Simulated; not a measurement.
Method: DFT PBE, scalar-relativistic, plane waves, PAW. Several structures of Sn3GeSe were relaxed, and the powder pattern of one of them was computed from 10° to 70° in 2θ (λ = 1.5406 Å; lines under 1 % are left out).

Cu Kα1 powder pattern (kinematic, no thermal factors).
2θ (°) (relative intensity): 16.37 (28), 23.23 (3), 28.55 (98), 33.09 (100), 37.13 (15), 40.82 (1), 47.50 (72), 50.57 (7), 56.36 (42), 59.11 (24), 61.78 (3), 69.44 (11)

Problem. Which structure gives it?
A. Space group P6_3/mmc (No. 194), hexagonal, a = 4.714 Å, c = 16.954 Å. Sn on a site of symmetry 3m is surrounded by 1 Ge at 2.86 Å and 3 Se at 3.05 Å; Ge is surrounded by 5 Sn at 2.72–2.86 Å; around Se lie 6 Sn at 3.05 Å; 1 more site not described.
B. Space group R3m (No. 160), trigonal, a = 6.550 Å, c = 13.850 Å. Around Sn lie 1 Ge at 2.79 Å, 1 Se at 2.85 Å, 2 Sn at 3.06 Å, 1 Se at 3.14 Å and 2 Sn at 3.49 Å; Ge has 3 Sn at 2.79 Å; around Se lie 3 Sn at 2.85 Å and 3 Sn at 3.14 Å.
C. Space group Pm-3m (No. 221), cubic, a = 5.410 Å. Around Sn lie 2 Ge at 2.71 Å, 4 Se at 3.83 Å and 8 Sn at 3.83 Å; around Ge lie 6 Sn at 2.71 Å; around Se lie 12 Sn at 3.83 Å (long contacts).
D. Space group P4mm (No. 99), tetragonal, a = 4.652 Å, c = 6.977 Å. Sn on a site of symmetry 4mm has 4 Sn at 3.29 Å and 4 Se at 3.35 Å; around Ge lie 1 Se at 2.40 Å and 4 Sn at 2.84 Å; Se has 1 Ge at 2.40 Å, 4 Sn at 3.35 Å and 4 Sn at 3.75 Å; 1 more site not described.

Solution. C. Its strongest line, at 2θ = 33.09°, has d = λ/(2 sin θ) = 2.705 Å and is the (2 0 0) reflection of the conventional Pm-3m cell with a = 5.410 Å. The others have their strongest lines at 38.2° (A); 16.9° (B); 30.0° (D).

The cells needn't be stable.
